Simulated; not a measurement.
## Relaxation: ZnGaSiH

Launch command:

```bash
dft run input.yaml --threads 2 --pin off --max-ram 3584MiB --backend cpu --events-out ev --progress --plain --runs-dir out
```

input.yaml:

```yaml
crystal:
  lattice:
    - [3.829989, 0.0, 0.0]
    - [-1.914994, 3.316869, 0.0]
    - [0.0, 0.0, 4.692593]
  atoms:
    - { symbol: Zn, position: [0.0, 0.0, 0.0] }
    - { symbol: H, position: [0.6667, 0.3333, 0.8759] }
    - { symbol: Si, position: [0.3333, 0.6667, 0.4555] }
    - { symbol: Ga, position: [0.6667, 0.3333, 0.5423] }
  symmetry: { tolerance: 0.0003 }
kpoints:
  mp_grid: { grid: [8, 8, 6], shift: [0, 0, 0] }
magnetization:
  spin_polarized: false
scf:
  occupations: { method: gaussian, width: 0.2378 }
  lower_state_search: "off"
hamiltonian:
  pseudopotentials: { kind: paw }
  xc: pbe
basis:
  ecutwfc: 420
  fft_grid_basis: typed
relax:
  max_steps: 80
  cell: { p_target: 0.0 }
  f_tol: 0.03
output:
  forces: true
  stress: true
  eigenvalues: true
  bader: true
  populations: true
  elf: true
  write_potential: true
  volumetric_format: npy
  dos:
    e_range: [-12, 8]
    de: 0.05
    projected: { site_lists: { Ga: [Ga], H: [H], Si: [Si], Zn: [Zn] } }
  write_density: true
checkpoint:
  read: saved_state
```

Origin of the cell: a known structure type with other elements, at an estimated volume, so it need not be a known compound.

The saved state is a converged single point of the same cell.

Excerpt of the output:

```
Warning: the atoms were moved onto the symmetric positions of the space group found under crystal.symmetry.tolerance 3.0e-4 (fractional; no operation is sought that the atoms, as they stand i […]
Pseudopotentials: kind: paw
Pseudopotential: Zn, paw, valence charge 12, recommended cutoff 420 eV (normal), Zn.paw
Pseudopotential: H, paw, valence charge 1, recommended cutoff 420 eV (normal), H.paw
Pseudopotential: Si, paw, valence charge 4, recommended cutoff 420 eV (normal), Si.paw
Pseudopotential: Ga, paw, valence charge 13, recommended cutoff 420 eV (normal), Ga.paw
Functional definition: PBE
  exchange = pbe_x(kappa = kappa, mu = beta*pi^2/3)
  correlation = pbe_c(beta = beta)
Crystal: 4 atoms, lattice volume = 59.613 Å³
Basis set: ecut = 420 eV, 1143 PW (Γ), exchange–correlation on 54×54×64 points (8 copies of the dense FFT grid, shifted against one another)
[… 13 lines left out …]
Initial density: read from a saved state, or passed on in memory by an earlier SCF of this step, an earlier step, the calling program or the single point that the run made first
Functional: x = pbe(κ = 0.804, μ = 0.219515), c = pbe(β = 0.066725)
SCF iter   1: F=—  HF=-7751.353196 eV  Δρ=1.40e-3  dr2=2.71e-3
SCF iter   2: F=—  HF=-7751.352824 eV  Δρ=8.95e-4  dr2=1.13e-3
SCF iter   3: F=—  HF=-7751.352635 eV  Δρ=5.60e-4  dr2=2.07e-4
SCF iter   4: F=—  HF=-7751.352522 eV  Δρ=1.60e-4  dr2=2.93e-5
SCF iter   5: F=—  HF=-7751.352520 eV  Δρ=1.06e-4  dr2=5.55e-6
SCF iter   6: F=—  HF=-7751.352516 eV  Δρ=4.46e-5  dr2=1.24e-6
SCF iter   7: F=—  HF=-7751.352516 eV  Δρ=1.20e-5  dr2=1.04e-7
SCF iter   8: F=-7751.352516 eV  HF=-7751.352516 eV  Δρ=4.18e-6  dr2=9.01e-9
relax step   1: F+E_penalty+E_count = -7751.352516 eV  Δ(F+E_penalty+E_count) = +0.000e0 eV  max|allowed force component| = 1.823e0 eV/Å  Δτ_max = 0.0000 Å  P = +10.739 GPa  Ω = 59.613 Å³  (8 […]
relax step   2: F+E_penalty+E_count = -7751.897604 eV  Δ(F+E_penalty+E_count) = -5.451e-1 eV  max|allowed force component| = 1.270e0 eV/Å  Δτ_max = 0.1947 Å  P = +3.817 GPa  Ω = 61.508 Å³  en […]
relax step   3: F+E_penalty+E_count = -7752.179094 eV  Δ(F+E_penalty+E_count) = -2.815e-1 eV  max|allowed force component| = 7.205e-1 eV/Å  Δτ_max = 0.1950 Å  P = +0.437 GPa  Ω = 62.328 Å³  e […]
relax step   4: F+E_penalty+E_count = -7752.286700 eV  Δ(F+E_penalty+E_count) = -1.076e-1 eV  max|allowed force component| = 3.284e-1 eV/Å  Δτ_max = 0.1948 Å  P = -0.146 GPa  Ω = 62.104 Å³  e […]
relax step   5: F+E_penalty+E_count = -7752.310156 eV  Δ(F+E_penalty+E_count) = -2.346e-2 eV  max|allowed force component| = 2.638e-1 eV/Å  Δτ_max = 0.0662 Å  P = -0.484 GPa  Ω = 63.787 Å³  e […]
relax step   6: F+E_penalty+E_count = -7752.332390 eV  Δ(F+E_penalty+E_count) = -2.223e-2 eV  max|allowed force component| = 1.323e-1 eV/Å  Δτ_max = 0.1761 Å  P = +0.200 GPa  Ω = 66.807 Å³  e […]
relax step   7: F+E_penalty+E_count = -7752.333247 eV  Δ(F+E_penalty+E_count) = -8.574e-4 eV  max|allowed force component| = 1.091e-1 eV/Å  Δτ_max = 0.0226 Å  P = -0.258 GPa  Ω = 67.797 Å³  e […]
relax step   8: F+E_penalty+E_count = -7752.334174 eV  Δ(F+E_penalty+E_count) = -9.270e-4 eV  max|allowed force component| = 7.539e-3 eV/Å  Δτ_max = 0.0045 Å  P = -0.050 GPa  Ω = 67.475 Å³  e […]
relax step   9: F+E_penalty+E_count = -7752.334275 eV  Δ(F+E_penalty+E_count) = -1.007e-4 eV  max|allowed force component| = 1.925e-3 eV/Å  Δτ_max = 0.0026 Å  P = +0.009 GPa  Ω = 67.391 Å³  e […]
relax step  10: F+E_penalty+E_count = -7752.340509 eV  Δ(F+E_penalty+E_count) = -6.234e-3 eV  max|allowed force component| = 2.833e-3 eV/Å  Δτ_max = 0.0000 Å  P = +0.101 GPa  Ω = 67.391 Å³  stress off target by 2.19e-1 GPa […]
relax step  11: F+E_penalty+E_count = -7752.340771 eV  Δ(F+E_penalty+E_count) = -2.621e-4 eV  max|allowed force component| = 4.808e-3 eV/Å  Δτ_max = 0.0202 Å  P = +0.060 GPa  Ω = 67.995 Å³  e […]
relax step  12: F+E_penalty+E_count = -7752.340733 eV  Δ(F+E_penalty+E_count) = +3.832e-5 eV  max|allowed force component| = 1.913e-3 eV/Å  Δτ_max = 0.0068 Å  P = +0.000 GPa  Ω = 68.268 Å³  e […]
relax step  13: F+E_penalty+E_count = -7752.340685 eV  Δ(F+E_penalty+E_count) = +4.759e-5 eV  max|allowed force component| = 7.070e-4 eV/Å  Δτ_max = 0.0045 Å  P = -0.002 GPa  Ω = 68.396 Å³  e […]
relax step  14: F+E_penalty+E_count = -7752.341128 eV  Δ(F+E_penalty+E_count) = -4.425e-4 eV  max|allowed force component| = 7.212e-4 eV/Å  Δτ_max = 0.0000 Å  P = -0.006 GPa  Ω = 68.396 Å³  stress off target by 7.92e-3 GPa […]
SCF 14 converged in 7 iterations: F = -7752.341128 eV  dr2 = 5.68e-12
basis re-selected at this cell: Δ(F+E_penalty+E_count) = -4.425e-4 eV, ΔP = -0.004 GPa vs the last step (what re-selecting the basis moved, of the pressure what is left beyond the Pulay corre […]
SCF converged after 7 iterations
Free energy (F): -7752.341128 eV
Harris-Foulkes:  -7752.341128 eV  (|F-HF|=3.54e-10)
Internal energy: -7752.319962 eV  (E = F + TS)
E sigma→0 (E₀):  -7752.330545 eV
Entropy (-TS):   -0.021166 eV (-5.292 meV/atom)
Fermi energy:    6.160828 eV
--- Per-component energies (eV) ---
  E_band       = -75.428999
  E_kinetic    = 297.446579
  E_local      = -4121.903496  (includes V_loc(G=0)·N_el)
  E_nonlocal   = 1063.296216
  E_hartree    = 1828.990062
  E_xc         = -269.006889
  E_vxc        = -166.186317  (∫ρ·V_xc dr)
  E_paw        = -4326.812431  (= ΣΔE_a)
  E_vpaw       = -806.060507  (= ΣTr[D̂ρ^β])
  E_aug_tail   = -0.001580  (compensation charges beyond the density's cutoff)
  E_ewald      = -2224.328424
  E_smearing   = -0.021166  (= −TS)
  Σ components = -7752.341128   (vs F -7752.341128, Δ=0.00e0)
--- Forces (eV/Å), atoms counted from 1 ---
  atom   1  Zn     0.000000     0.000000     0.000551
  atom   2  H     -0.000000     0.000000     0.000367
  atom   3  Si     0.000000     0.000000    -0.000721
  atom   4  Ga     0.000000    -0.000000    -0.000197
  max |Σ_I F_I| component: 5.41e-8 eV/Å
--- Stress (GPa, compression-positive) ---
       -0.007921      -0.000000       0.000000
       -0.000000      -0.007921      -0.000000
        0.000000      -0.000000      -0.001978
  P = ⅓ Tr σ = -0.0059 GPa (-0.059 kbar)
--- Relaxed structure (12 steps of the walk, 12 accepted, 2 SCFs on fresh bases) ---
  F+E_penalty+E_count = -7752.341128 eV   max|allowed force component| = 7.212e-4 eV/Å   (the final SCF, on the basis selected at the relaxed cell)
  cell:  # Å, volume = 68.3963 Å³
    - [3.880799, -2.925e-7, 1.605e-17]
    - [-1.940399, 3.360871, -1.605e-17]
    - [1.966e-17, -1.135e-17, 5.243963]
  atoms:
    - { symbol: Zn, position: [-1.085e-17, -3.019e-18, 0.115405] }
    - { symbol: H, position: [0.666667, 0.333333, 0.864527] }
    - { symbol: Si, position: [0.333333, 0.666667, 0.338638] }
    - { symbol: Ga, position: [0.666667, 0.333333, 0.555131] }
--- Löwdin populations: 4 sites ---
  site symbol       q [e]
     0     Zn     10.8984
     1      H      1.1451
     2     Si      4.6735
     3     Ga     13.1164
  spilling = 0.005552 (of n_electrons = 30.000000)
--- Bader charges: 4 sites ---
  site symbol  charge [e]  shift [e]
     0     Zn      0.3476     0.0037
     1      H     -0.3696     0.0022
     2     Si     -0.4284     0.0060
     3     Ga      0.4505     0.0001
  estimated error of the sums over rays = 5.3e-4 e
```

The starting structure.

Space group P3m1 (No. 156); the run's cell has a = 3.830 Å, b = 3.830 Å, c = 4.693 Å, α = 90.00°, β = 90.00°, γ = 120.00°. Shortest distances: Ga–H 1.57 Å, Ga–Si 2.25 Å, H–Zn 2.29 Å, H–Si 2.96 Å, Si–Zn 3.08 Å, Ga–Zn 3.08 Å.

After:

Space group P3m1 (No. 156); the run's cell has a = 3.881 Å, b = 3.881 Å, c = 5.244 Å, α = 90.00°, β = 90.00°, γ = 120.00°. Shortest distances: Ga–H 1.62 Å, Ga–Si 2.51 Å, Si–Zn 2.53 Å, H–Zn 2.60 Å, Ga–Zn 3.22 Å, H–Si 3.35 Å.

```
Free energy lowered by  : 247.2 meV/atom
Volume change           : 14.73 %
Final pressure          : -0.01 GPa
Relaxation steps listed : 14
```

Caveats: no dispersion correction, so spacings can come out too large where layers or molecules are weakly bound; the relaxation held the start's symmetry, so the end may be a saddle point; wide smearing.

It ran for 85 s on 2 threads of Arm Neoverse V1 (shared host), peak memory 0.42 GiB, from a saved density.
